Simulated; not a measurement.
## ZnBiPbAu6 single point

Input file of the program:

```yaml
crystal:
  lattice:
    - [2.985785, 5.37131, 0.093256]
    - [-3.215595, 5.503991, -0.03791]
    - [0.195349, -3.596167, 5.842337]
  atoms:
    - { symbol: Pb, position: [0.500746, 0.496362, 0.504103] }
    - { symbol: Au, position: [0.231047, 0.620381, 0.748611] }
    - { symbol: Au, position: [0.906113, 0.238448, 0.769279] }
    - { symbol: Au, position: [0.620257, 0.907832, 0.768734] }
    - { symbol: Au, position: [0.762877, 0.371219, 0.241537] }
    - { symbol: Au, position: [0.102972, 0.755763, 0.242371] }
    - { symbol: Au, position: [0.386952, 0.105472, 0.247925] }
    - { symbol: Zn, position: [0.998605, 0.000944, 0.999017] }
    - { symbol: Bi, position: [0.12196, 0.168726, 0.520906] }
kpoints:
  mp_grid: { grid: [4, 4, 3], shift: [0.5, 0.0, 0.0] }
magnetization:
  spin_polarized: false
scf:
  occupations: { method: cold, width: 0.2334 }
  lower_state_search: "off"
  max_iter: 200
hamiltonian:
  pseudopotentials: { kind: paw }
  xc: pbe
basis:
  ecutwfc: 420
  fft_grid_basis: typed
output:
  forces: true
  stress: true
  eigenvalues: true
  bader: true
  populations: true
  elf: true
  write_potential: true
  volumetric_format: npy
  dos:
    e_range: [-12, 8]
    de: 0.05
    projected: { site_lists: { Au: [Au], Bi: [Bi], Pb: [Pb], Zn: [Zn] } }
checkpoint:
  read: saved_state
```

The run starts from an earlier solution of this cell. 

Excerpt of what it printed:

```
SCF iter   1: F=—  Δρ=7.38e-4  dr2=1.08e-3
SCF iter   2: F=—  S|Δr|=    0.00e0  Δρ=4.72e-4  dr2=6.34e-4
SCF iter   3: F=—  S|Δr|=    0.00e0  Δρ=1.35e-4  dr2=4.88e-5
SCF iter   4: F=—  S|Δr|=    0.00e0  Δρ=6.49e-5  dr2=5.89e-6
SCF iter   5: F=—  S|Δr|=    0.00e0  Δρ=1.66e-5  dr2=4.34e-7
SCF iter   6: F=-106509.7125 eV  S|Δr|=    0.00e0  Δρ=5.77e-6  dr2=5.70e-8
Free energy (F): -106509.7125 eV
Harris-Foulkes:  -106509.7125 eV  (|F-HF|=3.10e-8)
Internal energy: -106509.7068 eV  (E = F + TS)
E sigma→0 (E₀):  -106509.7106 eV
Entropy (-TS):   -0.0058 eV (-0.643 meV/atom)
Fermi energy:    14.5556 eV
Step filling:    the computed levels leave a gap of 0.0183 eV = 0.1 smearing widths at the electron count; against every level under it full and every level over it empty, smearing changes F+E_penalty+E_count by -3.697 meV and its σ→0 estimate by -1.768 meV
--- Per-component energies (eV) ---
  E_band       = -1918.7023
  E_kinetic    = 4393.8851
  E_local      = -18827.4669  (includes V_loc(G=0)·N_el)
  E_nonlocal   = 1966.1986
  E_hartree    = 7871.1591
  E_xc         = -1887.6191
  E_vxc        = -1993.9833  (∫ρ·V_xc dr)
  E_paw        = -81144.0767  (= ΣΔE_a)
  E_vpaw       = -3199.6555  (= ΣTr[D̂ρ^β])
  E_aug_tail   = 0.0078  (compensation charges beyond the density's cutoff)
  E_ewald      = -18881.7947
  E_smearing   = -0.0058  (= −TS)
--- Stress (GPa, compression-positive) ---
       26.4132       2.1023      -4.0017
        2.1023      26.1442      -5.4270
       -4.0017      -5.4270      29.6648
  P = ⅓ Tr σ = 27.4074 GPa (274.074 kbar)
--- Löwdin populations: 9 sites ---
  site symbol       q [e]
     0     Pb     14.5319
     1     Au     18.8866
     2     Au     18.8269
     3     Au     18.9453
     4     Au     18.8141
     5     Au     18.8312
     6     Au     18.9038
     7     Zn     11.0872
     8     Bi     15.1002
  spilling = 0.0069 (of n_electrons = 155.0000)
--- Bader charges: 9 sites ---
  site symbol  charge [e]  shift [e]
     0     Pb      0.7319     0.0021
     1     Au     -0.3563     0.0023
     2     Au     -0.3914     0.0021
     3     Au     -0.3522     0.0009
     4     Au     -0.3788     0.0029
     5     Au     -0.3709     0.0003
     6     Au     -0.3504     0.0004
     7     Zn      0.4902     0.0046
     8     Bi      0.9779     0.0021
```

Origin: a cell with a point defect, so it need not be a known compound. Caveats: the k mesh is coarse if the cell is a metal; atoms or cell far from equilibrium; wide smearing.

Timing: the run behind this (9 atoms in its input) needed 2.3 min of wall time on 2 threads (processor not recorded). The program was a development build.
